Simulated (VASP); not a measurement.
Write the native input for VASP 6.6.1 that does the following.

| Item | Value |
| --- | --- |
| Task | single point |
| Functional | r2SCAN |
| Potentials or basis | VASP PAW PBE potentials, release 64 (Cr_pv, N) |
| Cutoff | 520 eV |
| k mesh | 7 × 7 × 7 |
| Occupations | gaussian, width 0.05 eV |
| Spin | collinear spin, ferromagnetic start |
| Starting moments | [3.0, 0.0] μB |
| Hubbard terms | Cr d U = 2 eV |
| Further INCAR settings | ALGO = Normal; EDIFF = 1e-06 |

The structure of CrN lies in POSCAR:

```
CrN
1.0
    2.8962474700      0.0000000000      0.0000000000
   -1.4481237300      2.5082238800      0.0000000000
    0.0000000000      0.0000000000      2.8265940400
Cr N
1 1
Direct
    0.0000000000      0.0000000000      0.0000000000
    0.6666666667      0.3333333333      0.5000000000
```

The cell comes from a database or a generator and needn't be the stable form of this composition.

One way to write it, as run:

INCAR

```
SYSTEM = CrN
PREC = Accurate
ENCUT = 520
EDIFF = 1E-6
ISMEAR = 0
SIGMA = 0.05
LREAL = .FALSE.
LASPH = .TRUE.
NELM = 100
ALGO = Normal
ISIF = 2
LWAVE = .FALSE.
LCHARG = .TRUE.
ISPIN = 2
MAGMOM = 3 0
LORBIT = 11
LMAXMIX = 4
LDAU = .TRUE.
LDAUTYPE = 2
LDAUL = 2 -1
LDAUU = 2 0
LDAUJ = 0 0
LDAUPRINT = 1
METAGGA = R2SCAN
LMIXTAU = .TRUE.
LELF = .TRUE.
LVHAR = .TRUE.
```

KPOINTS

```
Automatic mesh
0
G
  7 7 7
  0 0 0
```

Potentials or basis: VASP PAW PBE potentials, release 64 (Cr_pv, N).

Run with:

```bash
$ cat potpaw_PBE.64/Cr_pv/POTCAR potpaw_PBE.64/N/POTCAR > POTCAR
$ mpirun -np 1 vasp_std > vasp.out
```

It gave:

```json
{"Pressure": "-10.9 GPa", "Band gap on the k mesh": "none (metal or under the smearing width)", "Net moment": "3.00 μB per cell", "Site moments": "Cr +3.39; N -0.40 μB", "Valence electrons inside the program's atomic spheres": "Cr 10.75; N 3.66"}
```

Caveat: the PAW data sets were made with another functional, which shifts forces and pressure a little; a cell with one magnetic atom can't hold antiferromagnetic order, which such compounds often take.

Run time: 2.6 min on 1 thread of AMD EPYC 7R43 64-Core Processor (Zen 3), on a shared host, peak memory 0.13 GiB.
